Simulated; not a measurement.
An ordered 8-atom cell of SrHfN2 on the rocksalt lattice (Pmmn) at its r2SCAN geometry, run at 2 levels of theory. No spin polarisation and no zero-point or thermal motion; the cell was built from a prototype and may be hypothetical.

The HSE06 input:
```yaml
crystal:
  lattice:
    - [3.3088585597, 0.0, 0.0]
    - [0.0, 4.8012788659, 0.0]
    - [0.0, 0.0, 7.2303900857]
  atoms:
    - { symbol: Sr, position: [0.0, 0.0, 0.8759168363] }
    - { symbol: "N", position: [0.0, 0.5, 0.8102405682] }
    - { symbol: Sr, position: [0.5, 0.5, 0.1240831637] }
    - { symbol: "N", position: [0.5, 0.0, 0.1897594318] }
    - { symbol: Hf, position: [0.0, 0.0, 0.3843627682] }
    - { symbol: "N", position: [0.0, 0.5, 0.4028943662] }
    - { symbol: Hf, position: [0.5, 0.5, 0.6156372318] }
    - { symbol: "N", position: [0.5, 0.0, 0.5971056338] }
kpoints:
  mp_grid: { grid: [4, 4, 2] }
  band_path:
    path:
      - [0.0, 0.0, 0.0]
      - [0.5, 0.0, 0.0]
      - [0.5, 0.5, 0.0]
      - [0.0, 0.5, 0.0]
      - [0.0, 0.0, 0.5]
      - [0.5, 0.0, 0.5]
      - [0.5, 0.5, 0.5]
      - [0.0, 0.5, 0.5]
      - [0.427083, 0.0, 0.0]
    npoints: 1
hamiltonian:
  xc: hse06
scf:
  occupations: { method: fixed }
  n_extra_bands: 6
output:
  forces: true
  stress: true
  eigenvalues: true
  write_density: true
  write_potential: true
  elf: true
  volumetric_format: npy
```

Main results, then, where recorded, the levels near the gap in eV from the Fermi energy (columns number the bands from 0), one row a point of the path (Γ, X, S, Y, Z, U, R, T, Γ–X (0.85)):
```
Crystal: 8 atoms, lattice volume = 114.867 Å³
Symmetry: 8 space group operations
Space group: Pmmn (ITA 59)
```
```
Basis set: ecut = 420 eV, 2251 PW (Γ)
Bands: 52, of which v1, the nominal top of the filled ones, is band 46 counted from 1 (45 counted from 0)
k-points: 18 of 32
Exchange kernel: α = 0.2500, screened, ω = 0.2079 Å⁻¹, Wigner–Seitz truncation, v(0) = 1023.9759 eV·Å³, q-mesh 4×4×2
hybrid outer 1: dexx = +4.944e-2 eV, tail = 2.12e-3 eV
hybrid outer 2: dexx = +4.206e-6 eV, tail = 2.73e-7 eV, Δε = 8.70e-3 eV, ΔF = 5.80e-3 eV/Å
hybrid outer 3: dexx = +5.244e-9 eV, tail = 4.00e-9 eV, Δε = 1.70e-4 eV, ΔF = 2.52e-4 eV/Å
Free energy (F): -40082.932658 eV
Fermi energy:    13.778174 eV
--- Forces (eV/Å), atoms counted from 1 ---
  atom   1  Sr      0.00000      0.00000    -0.09438
  atom   2  N       0.00000      0.00000    -0.03284
  atom   3  Sr      0.00000      0.00000      0.09438
  atom   4  N       0.00000      0.00000      0.03284
  atom   5  Hf      0.00000      0.00000    -0.08281
  atom   6  N       0.00000      0.00000    -0.05270
  atom   7  Hf      0.00000      0.00000      0.08281
  atom   8  N       0.00000      0.00000      0.05270
--- Stress (GPa, compression-positive) ---
       -0.149605       0.000000       0.000000
        0.000000      -0.630048       0.000000
        0.000000       0.000000      -0.585872
  P = ⅓ Tr σ = -0.4552 GPa (-4.552 kbar)
```
```tsv
band_41	band_42	band_43	band_44	band_45	band_46	band_47	band_48
-0.693	-0.667	-0.420	-0.086	0.000	1.761	3.799	4.127
-2.064	-0.902	-0.902	-0.778	-0.778	1.751	1.751	5.358
-2.529	-1.824	-1.824	-1.677	-1.677	4.631	4.631	5.038
-2.466	-0.681	-0.681	-0.613	-0.613	2.577	2.577	5.599
-1.536	-1.366	-0.985	-0.259	-0.001	3.182	3.471	3.852
-1.747	-1.624	-1.624	-0.759	-0.759	2.028	2.028	4.242
-2.802	-1.746	-1.746	-1.621	-1.621	4.710	4.710	5.572
-2.853	-1.270	-1.270	-0.972	-0.972	4.092	4.092	4.100
-1.988	-1.096	-1.026	-0.980	-0.557	1.608	2.181	5.030
```

The HSE06 gap is indirect, 1.61 eV (Γ to Γ–X (0.85 of the way from Γ)), below the direct gap of 1.76 eV at Γ.

PBE0. Against the first input these blocks differ (the band path and keys that only write files left aside):
```yaml
hamiltonian:
  xc: pbe0
```

```
Basis set: ecut = 420 eV, 2251 PW (Γ)
Bands: 52, of which v1, the nominal top of the filled ones, is band 46 counted from 1 (45 counted from 0)
k-points: 18 of 32
Exchange kernel: α = 0.2500, full range, Wigner–Seitz truncation, v(0) = 8062.1910 eV·Å³, q-mesh 4×4×2
hybrid outer 1: dexx = +7.102e-2 eV, tail = 2.32e-3 eV
hybrid outer 2: dexx = +8.252e-6 eV, tail = 5.64e-7 eV, Δε = 1.02e-2 eV, ΔF = 1.02e-2 eV/Å
hybrid outer 3: dexx = +6.046e-9 eV, tail = 4.62e-9 eV, Δε = 1.54e-4 eV, ΔF = 4.01e-4 eV/Å
Free energy (F): -40078.183838 eV
Fermi energy:    13.435114 eV
--- Forces (eV/Å), atoms counted from 1 ---
  atom   1  Sr      0.00000      0.00000    -0.08462
  atom   2  N       0.00000      0.00000    -0.02706
  atom   3  Sr      0.00000      0.00000      0.08462
  atom   4  N       0.00000      0.00000      0.02706
  atom   5  Hf      0.00000      0.00000    -0.09100
  atom   6  N       0.00000      0.00000    -0.05003
  atom   7  Hf      0.00000      0.00000      0.09100
  atom   8  N       0.00000      0.00000      0.05003
--- Stress (GPa, compression-positive) ---
       -0.131745       0.000000       0.000000
        0.000000      -0.520451       0.000000
        0.000000       0.000000      -0.528457
  P = ⅓ Tr σ = -0.3936 GPa (-3.936 kbar)
```
```tsv
band_41	band_42	band_43	band_44	band_45	band_46	band_47	band_48
-0.717	-0.690	-0.431	-0.082	-0.010	2.445	4.505	4.825
-2.112	-0.916	-0.916	-0.788	-0.788	2.423	2.423	6.082
-2.579	-1.867	-1.867	-1.718	-1.718	5.355	5.355	5.762
-2.519	-0.706	-0.706	-0.636	-0.636	3.272	3.272	6.318
-1.575	-1.408	-1.014	-0.274	0.000	3.886	4.180	4.558
-1.789	-1.654	-1.654	-0.773	-0.773	2.712	2.712	4.958
-2.856	-1.791	-1.791	-1.658	-1.658	5.435	5.435	6.299
-2.913	-1.303	-1.303	-1.003	-1.003	4.803	4.803	4.815
-2.039	-1.127	-1.043	-0.998	-0.548	2.256	2.881	5.756
```

With PBE0 the valence top lies at Z and the conduction bottom at Γ–X (0.85 of the way from Γ), 2.26 eV higher; the smallest vertical gap, at Γ, is 2.45 eV. The mean pressure at these positions is -0.4 GPa, compression counted positive. (The program warns that its thresholds are loose for a hybrid's stress.)

Totals of different functionals can't be compared.

Spin-orbit coupling is left out.

The meshes of the hybrids are coarse, so their gaps aren't converged to the digits shown.

Wall-clock times with 8 atoms in the input: PBE band structure, 18 s on 2 threads; HSE06 single point, 40 s on one NVIDIA H100 GPU, with 2 threads; PBE0 single point, 74 s on one NVIDIA H100 GPU, with 2 threads; PBE relaxation, 86 s on 2 threads; r2SCAN relaxation, 2.1 min on 2 threads. They ran on 2 threads of AMD EPYC 7R13 (Zen 3), plus one NVIDIA H100 GPU for 2 of the runs. Launch command of the longest: `dft run input.yaml --threads 2 --pin off --max-ram 29491MiB --backend cpu --events-out ev --progress --plain --runs-dir out`. Each time covers all that its run computed. The hosts were shared, and the program was a development build.
